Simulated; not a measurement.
Method: DFT PBE, scalar-relativistic, plane waves, PAW. Settings: cutoff 420 eV, Γ-centred meshes spaced at most about 0.3 Å⁻¹, and about 0.25 Å⁻¹ or finer for metals (2π included), Gaussian smearing. No spin polarisation in the final relaxations.

Temperature and zero-point effects are left out.

Two forms of Mo4W were relaxed alike.

A.

```
Mo W
1.0
    -3.53970    3.53970    1.58237
     3.53970   -3.53970    1.58237
     3.53970    3.53970   -1.58237
Mo W
4 1
Direct
  0.39980 0.19993 0.59974
  0.80007 0.39980 0.19987
  0.19993 0.60020 0.80013
  0.60020 0.80007 0.40026
  0.00000 0.00000 0.00000
```

B.

```
Mo W
1.0
     1.50217    0.86728   10.42089
    -1.50217    0.86728   10.42089
     0.00000   -1.73456   10.42089
Mo W
4 1
Direct
  0.19972 0.19972 0.19972
  0.80028 0.80028 0.80028
  0.40050 0.40050 0.40050
  0.59950 0.59950 0.59950
  0.00000 0.00000 0.00000
```

Question: Which form is favoured at zero pressure, and by what margin per atom?

Answer: A is lower, by 0.38 eV/atom. A has Mo and W ordered on bcc sites, space group I4/m (No. 87), 15.9 Å³/atom and no gap on its mesh; B has Mo and W ordered on fcc sites, space group R-3m (No. 166), 16.3 Å³/atom and no gap. Counting all near atoms (those within 1.25 times the shortest distance at each site; a plus sign parts nearer from farther groups), A has Mo 8+6, W 8+6 and B has Mo 6+6, W 6+6. Both come from invented guesses.

These runs have no spin–orbit coupling, which can matter for W. With atoms moved at random, I4/m came back. Other cells relaxed within their symmetry can be saddle points.

Cost: of two of the runs behind this (PBE cell relaxation; inputs of 5 atoms), the shorter needed 3.2 min of wall time and the longer 3.9 min, on one thread of Intel Xeon Platinum 8375C (Ice Lake). Launch command: `dft run input.yaml --threads 1 --pin off --max-ram 2560MiB --backend cpu --events-out ev --progress --plain --runs-dir out`. The hosts were shared, and the program was a development build.
